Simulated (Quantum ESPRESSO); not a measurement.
Runs of Quantum ESPRESSO 7.5 on Ni2C. The cell holds a slab with vacuum, 6 atoms: a = 2.492 Å, b = 2.492 Å, c = 27.102 Å, α = 90.00°, β = 90.00°, γ = 120.00°. The cell was built by a generator and needn't be a form met in nature.

| level | potentials or basis | cutoff (eV) | form of the LDA correlation | gap on the mesh (eV) | moment (μB) | largest force (eV/Å) |
| --- | --- | --- | --- | --- | --- | --- |
| optB86b-vdW | SSSP 1.3 efficiency PBE | 748 | - | none | (c) | (b) |
| LDA | PseudoDojo 0.4.1 SR LDA standard | 1333 | PW92 | none | (a) | 0.78 |
| rev-vdW-DF2 | SSSP 1.3 efficiency PBE | 748 | - | none | 2.89 | 0.37 |
| vdW-DF-cx | SSSP 1.3 efficiency PBE | 748 | - | none | 2.96 | 0.50 |

Alike in all rows: task single point; spin collinear, ferromagnetic start; cell as given; k mesh 10 × 10 × 1; smearing cold 0.15 eV.

Task: Estimate the missing entries.

Result: (a) 2.71; (b) 0.40; (c) 2.91.

Caveats: the potentials were made for another functional, which shifts forces and pressure (some runs).

A gap of «none» marks a metal or a gap under the smearing width.

Runs at the PBE level aren't shown here.

Wall-clock times with 6 atoms in the input: LDA single point, 9.9 min; rev-vdW-DF2 single point, 13 min; optB86b-vdW single point, 14 min; vdW-DF-cx single point, 19 min. They ran on one thread of AMD EPYC 7R43 (Zen 3) or Intel Xeon 6975P-C (Granite Rapids). Each time covers all that its run computed. The hosts were shared with other jobs, which can slow a run.
